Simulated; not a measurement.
Method: DFT PBE, scalar-relativistic, plane waves, PAW. All cells share a 420 eV cutoff and Γ-centred k meshes spaced at most about 0.3 Å⁻¹ (about 0.25 or finer for metals, 2π included). Cells run with spin keep no moment; the others have no spin polarisation.

Temperature and zero-point effects are left out.

Two forms of Al4Ir were relaxed alike.

A.

Space group P6_3/mmc (No. 194). a = 7.654 Å, b = 7.654 Å, c = 5.268 Å, α = 90.00°, β = 90.00°, γ = 120.00°
```
atom  site  symmetry       x       y       z
  Al    6g     .2/m.  0.5000  0.5000  0.5000
  Al    2d      -6m2  0.3333  0.6667  0.7500
  Ir    2c      -6m2  0.3333  0.6667  0.2500
```

B.

Space group Im-3m (No. 229). a = 5.767 Å, b = 5.767 Å, c = 5.767 Å, α = 90.00°, β = 90.00°, γ = 90.00°
| atom | site | symmetry | x | y | z |
| --- | --- | --- | --- | --- | --- |
| Al | 8c | .-3m | 0.2500 | 0.2500 | 0.7500 |
| Ir | 2a | m-3m | 0.0000 | 0.0000 | 0.0000 |

Problem. Which would you expect to be lower, and how large is the difference?

Solution. B is lower, by 95 meV/atom. A has space group P6_3/mmc (No. 194), 26.7 Å³/atom and no gap on its mesh; B has space group Im-3m (No. 229), 19.2 Å³/atom and no gap. Counting all near atoms (those within 1.25 times the shortest distance at each site; a plus sign parts nearer from farther groups; a slash parts the counts of unlike sites), A has Al 6/8, Ir 8 and B has Al 2+6, Ir 8. The denser one is the lower, and pressure would at first widen the difference. Both come from invented guesses. Shaken at random and relaxed again, A came back. The lowest form computed isn't among them: it has space group P4/mmm (No. 123), 16.5 Å³/atom and lies 86 meV/atom below the best shown.

Spin–orbit coupling, which can matter for Ir, is left out. Cells without such a test can be saddle points. Some types were kept out of the candidates beforehand, so the set may lack a known form.
